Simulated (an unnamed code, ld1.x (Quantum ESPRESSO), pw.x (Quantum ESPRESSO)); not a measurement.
Be: does the TM potential hold in the solid?

* Element: Be (Z = 4)
* Generator: ld1.x (Quantum ESPRESSO) 7.5
* Type: norm-conserving Troullier–Martins (Kleinman–Bylander form)
* Functional: PBE
* Relativity: scalar-relativistic
* Frozen core: [He]
* Valence charge: 2
* Reference configuration: 2s2 2p0
* Partial waves: 2s (bound): rc 1.55 bohr; 2p (bound, empty): rc 4.20 bohr; 3d channel at 0.05 Ry: rc 4.30 bohr
* Local potential: all-electron potential smoothed inside 2.40 bohr (lloc = -1)
* Core correction: none

Atomic tests: cutoffs needed: 10 Ry and 30 Ry (the cutoffs (Ry, on a coarse ladder) from which the occupation-weighted sum of valence levels, in a spherical-Bessel basis at the reference potential, stays within 10 and 1 mRy of its value at 400 Ry); ghost test: no extra level below or beside the all-electron valence levels (s, p, d, f tested) (spherical-Bessel basis up to 400 Ry, 20 bohr box); largest excitation error: -176 meV (all-electron minus pseudo) for 2s0 2p1, out of 5 test configurations.

Crystal test: fcc Be in pw.x 7.5, no spin, 18³ k-points, Fermi–Dirac smearing 0.01 Ry, cutoffs 40/160 Ry. The reference is all-electron LAPW (unnamed code) with the same functional, mesh and smearing; V0 and B0 come from Birch–Murnaghan fits to the pressures at five volumes. Errors are pseudo minus all-electron; Δ is the rms difference of the E(V) curves that follow from these fits, minima aligned, over ±6 % about the mean V0. Mesh and smearing are coarse, so the numbers serve the comparison and aren't converged zero-temperature values; the lattice is a test structure that the element need not adopt.

All-electron: a0 = 3.160 Å (V0 = 7.89 Å³/atom), B0 = 119.0 GPa.

How far does the potential miss the all-electron equation of state?

mean pressure error (GPa): -59.71. The pressure does not cross zero within the volumes sampled, so no fit is given. The largest radius (4.30 bohr) exceeds half the bond length (2.11 bohr), so the spheres overlap, which is one possible source of error among others. This is a poor potential for the solid. The pseudo pressure rises with volume over the whole range, a mechanical instability.

```
V (Å³/atom)  P all-electron (GPa)  P pseudo (GPa)
      7.518                  6.22          -63.42
      7.716                  2.75          -61.54
      7.914                 -0.36          -59.70
      8.112                 -3.15          -57.91
      8.310                 -5.65          -56.17
```

At the middle volume, how do free energy and pressure move when the wave cutoff is lowered (ecutrho kept at four times it)?

| cutoff (Ry) | shift of F (meV/atom) | shift of P (GPa) |
| --- | --- | --- |
| 18 | +6.3 | +0.12 |
| 24 | +5.3 | +0.00 |
| 32 | +2.0 | -0.10 |

Input at the middle volume:

```
&control
  calculation='scf', prefix='x', pseudo_dir='./', outdir='./tmp', tstress=.true., disk_io='none'
/
&system
  ibrav=0, nat=1, ntyp=1, ecutwfc=40, ecutrho=160, nbnd=8,
  occupations='smearing', smearing='fd', degauss=0.01
/
&electrons
  conv_thr=1e-09, mixing_beta=0.4, electron_maxstep=70
/
ATOMIC_SPECIES
Be 1.0 Be.UPF
CELL_PARAMETERS angstrom
  0.00000000 1.58169236 1.58169236
  1.58169236 0.00000000 1.58169236
  1.58169236 1.58169236 0.00000000
ATOMIC_POSITIONS crystal
Be 0.0000 0.0000 0.0000
K_POINTS automatic
18 18 18 0 0 0
```

```bash
pw.x < Be.scf.in > Be.scf.out
```

Lines of the output:

```
Message from routine setup:
     using ibrav=0 with symmetry is DISCOURAGED, use correct ibrav instead
     lattice parameter (alat)  =       4.2270  a.u.
     unit-cell volume          =      53.4063 (a.u.)^3
     number of electrons       =         2.00
     number of Kohn-Sham states=            8
     kinetic-energy cutoff     =      40.0000  Ry
     charge density cutoff     =     160.0000  Ry
     scf convergence threshold =      1.0E-09
     Exchange-correlation= PBE
     number of k points=   195  Fermi-Dirac smearing, width (Ry)=  0.0100
     iteration #  1     ecut=    40.00 Ry     beta= 0.40
     total energy              =      -2.33100373 Ry
     estimated scf accuracy    <       0.00365044 Ry
     iteration #  2     ecut=    40.00 Ry     beta= 0.40
     total energy              =      -2.33230601 Ry
     estimated scf accuracy    <       0.00132420 Ry
     iteration #  3     ecut=    40.00 Ry     beta= 0.40
     total energy              =      -2.33237704 Ry
     estimated scf accuracy    <       0.00000105 Ry
     iteration #  4     ecut=    40.00 Ry     beta= 0.40
     total energy              =      -2.33237744 Ry
     estimated scf accuracy    <       0.00000038 Ry
     iteration #  5     ecut=    40.00 Ry     beta= 0.40
     the Fermi energy is     7.8035 ev
!    total energy              =      -2.33237744 Ry
     estimated scf accuracy    <          4.6E-10 Ry
     smearing contrib. (-TS)   =      -0.00038350 Ry
     The total energy is F=E-TS. E is the sum of the following terms:
     one-electron contribution =       1.91331965 Ry
     hartree contribution      =       0.00824378 Ry
     xc contribution           =      -1.18569838 Ry
     ewald contribution        =      -3.06785899 Ry
     convergence has been achieved in   5 iterations
          total   stress  (Ry/bohr**3)                   (kbar)     P=     -596.99
     Message from routine punch:
     Nothing written, as per user request (disk_io='none')
```

The run at the middle volume (195 k-points, 5 iterations) took about 3.1 s on one core of a shared host (Neoverse-V2, 96 threads, 742 GiB, load 38).
